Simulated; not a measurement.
The calculation used DFT PBE, scalar-relativistic, plane waves, PAW. Each cell gets a short relaxation within its symmetry: 420 eV, a coarse mesh through Γ, smearing of 0.15 eV, at most 16 steps to 0.08 eV/Å and 0.8 GPa. Magnetic atoms start with parallel moments. Energies are free energies per atom, good to about 0.1 eV/atom between metallic cells, end volumes are rough, and groups of ends are read at 0.1 Å.

The elements of Ca3CrSe4 can share one set of fixed sites in Pm-3m (No. 221) in more than one way. Two unrelaxed cells with guessed sizes:

First order: Ca on 3c; Cr on 1b; Se on 3d and 1a.

Space group Pm-3m (No. 221). a = 6.068 Å, b = 6.068 Å, c = 6.068 Å, α = 90.00°, β = 90.00°, γ = 90.00°
```csv
atom,site,symmetry,x,y,z
Ca,3c,4/mm.m,0.0000,0.5000,0.5000
Cr,1b,m-3m,0.5000,0.5000,0.5000
Se,3d,4/mm.m,0.5000,0.0000,0.0000
Se,1a,m-3m,0.0000,0.0000,0.0000
```

Second order: Ca on 3c; Cr on 1a; Se on 3d and 1b.

Space group Pm-3m (No. 221). a = 5.906 Å, b = 5.906 Å, c = 5.906 Å, α = 90.00°, β = 90.00°, γ = 90.00°
```tsv
atom	site	symmetry	x	y	z
Ca	3c	4/mm.m	0.0000	0.5000	0.5000
Cr	1a	m-3m	0.0000	0.0000	0.0000
Se	3d	4/mm.m	0.5000	0.0000	0.0000
Se	1b	m-3m	0.5000	0.5000	0.5000
```

**Question.** Which choice of sites is favoured after relaxing, and by what margin per atom?

**Answer.** The second ends lower, by about 0.92 eV/atom. Both keep their space group. The first ends at 26.9 Å³/atom with a = 5.993 Å. Around Ca lie 2 Cr at 3.00 Å and 4 Se at 3.00 Å; Cr is surrounded by 6 Ca at 3.00 Å; Se on a site of symmetry 4/mmm has 2 Se at 3.00 Å and 4 Ca at 3.00 Å; Se on a site of symmetry m-3m has 6 Se at 3.00 Å. The second ends at 24.9 Å³/atom with a = 5.840 Å. Around Ca lie 6 Se at 2.92 Å; Cr is surrounded by 6 Se at 2.92 Å; Se on a site of symmetry 4/mmm has 2 Cr at 2.92 Å and 4 Ca at 2.92 Å; around Se on a site of symmetry m-3m lie 6 Ca at 2.92 Å.

No Hubbard U is applied to the 3d shell of Cr. Other magnetic orders may lie lower. Both are trial structures, held by their symmetry.

Timing: of two of the runs behind this (PBE cell relaxation; inputs of 8 atoms), the shorter took 29 s of wall time and the longer 30 s, on one thread of Intel Xeon at 2.7 GHz. Launch command: `dft run input.yaml --threads 1 --pin off --max-ram 2560MiB --backend cpu --events-out ev --progress --plain --runs-dir out`. The hosts were shared, so the times are rough. The program was a development build.
